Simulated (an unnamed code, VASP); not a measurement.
Two plane-wave programs on BN

```xyz
2
Lattice="2.5890 0.0000 0.0000 -1.2945 2.2421 0.0000 0.0000 0.0000 28.0000" Properties=species:S:1:pos:R:3 pbc="T T T"
B     0.0000    1.4948   14.4285
N     1.2945    0.7474   13.5715
```

Alike in both runs: task single point; functional LDA; k mesh 12 × 12 × 1; occupations gaussian, width 0.02 eV; no spin polarisation.

|  | VASP | unnamed code |
| --- | --- | --- |
| version | VASP 6.6.1 | unnamed code |
| potentials or method | VASP PAW LDA potentials, release 64 (B, N) | scalar-relativistic, plane waves, PAW |
| plane-wave cutoff (eV) | 520 | 420 |
| valence electrons in the cell | 8 | 8 |

```tsv
	VASP	unnamed code	unnamed code less VASP
gap on the k mesh at the Fermi level (eV)	none	none	-
rms of the force components (eV/Å)	5.789	5.801	+0.0120
work function, face that differs most (eV)	4.04	4.04	-0.005
```

Atom by atom the forces differ by 0.012 eV/Å (rms over components). A gap of «none» marks a metal or a gap that the smearing closes.

Run times:

- unnamed code: 2.1 s of wall time on 1 thread of an Intel Xeon 6975P-C (Granite Rapids), started by `dft run input.yaml --threads 1 --pin off --max-ram 3072MiB --backend cpu --events-out ev --progress --plain --runs-dir out`.

Each time is that of a single run on a shared host, so it is rough. A run may also have computed things that aren't shown. The unnamed code was a development build. These times show the scale of the cost.
